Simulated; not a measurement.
These are results of DFT PBE, scalar-relativistic, plane waves, PAW, not measurements. Settings: cutoff 420 eV, Γ-centred meshes spaced at most about 0.3 Å⁻¹, and about 0.25 Å⁻¹ or finer for metals (2π included), Gaussian smearing. Collinear spin in cells that started with moments and kept them past the coarse steps, no spin elsewhere.

Each of these unrelaxed guesses is relaxed in cell and atoms within its symmetry. A guess keeps its type if space group and coordination stay and the shape of the cell changes little (axis ratios within about 15 %, angles within 6°); the volume may change.

1. Cu2Ni (collinear spin from parallel moments)

```
CELL_PARAMETERS angstrom
4.41767 0.00000 0.00000
-2.20884 3.82581 0.00000
0.00000 0.00000 4.21267
ATOMIC_POSITIONS crystal
Cu 0.00000 0.00000 0.00000
Cu 0.00000 0.33333 0.50000
Cu 0.66667 0.66667 0.50000
Cu 0.33333 0.00000 0.50000
Ni 0.66667 0.33333 0.00000
Ni 0.33333 0.66667 0.00000
```

2. RuBrF2 (collinear spin from parallel moments)

```
CELL_PARAMETERS angstrom
4.08802 0.00000 0.00000
0.00000 4.08802 0.00000
0.00000 0.00000 3.87870
ATOMIC_POSITIONS crystal
Ru 0.50000 0.50000 0.00000
Br 0.00000 0.00000 0.00000
F 0.00000 0.50000 0.50000
F 0.50000 0.00000 0.50000
```

3. Hf2Ge3

```
CELL_PARAMETERS angstrom
4.02948 0.00000 0.00000
-2.01474 3.48963 0.00000
0.00000 0.00000 6.30655
ATOMIC_POSITIONS crystal
Hf 0.33333 0.66667 0.25000
Hf 0.66667 0.33333 0.75000
Ge 0.25000 0.25000 0.00000
Ge 0.75000 0.00000 0.00000
Ge 0.00000 0.75000 0.00000
```

Problem. Which guesses survive the relaxation?

Solution. Guesses 1 and 2 keep their type.

```csv
guess,kept,start group,end group,V start (Å³/atom),V end,"b/a and c/a, end over start",nearest neighbours start,nearest neighbours end
1,yes,P-62m,P-62m,11.9,11.5,"1.00, 1.00","Cu 12, Ni 12","Cu 12, Ni 12"
2,yes,P4/mmm,P4/mmm,16.2,14.3,"1.00, 1.05","Br 12, F 12, Ru 12","Br 12, F 12, Ru 12"
3,no,P321,P6/mmm,17.7,25.5,-,"Ge 2, Hf 3","Ge 8, Hf 6"
```

Neighbours count within 15 % of an atom's shortest distance; end groups are read at 0.02 Å (0.05 Å in metals).

These runs have no spin–orbit coupling, which can matter for Hf. Another magnetic order may lie lower. Trial moments died out on the coarse mesh in Cu2Ni P-62m; another magnetic start might hold. Cells relaxed within their symmetry can be saddle points.

Wall times, where recorded: PBE single point (6 atoms), 14 s on 4 threads; PBE cell relaxation (3 runs, 4 to 6 atoms), 50 s to 4.5 min each on 1 to 4 threads. They ran on Intel Xeon at 2.7 GHz. Launch command of the longest: `dft run input.yaml --threads 1 --pin off --max-ram 2560MiB --backend cpu --events-out ev --progress --plain --runs-dir out`. The times give a sense of scale, and aren't a controlled comparison. The hosts were shared with other jobs. The program was a development build.
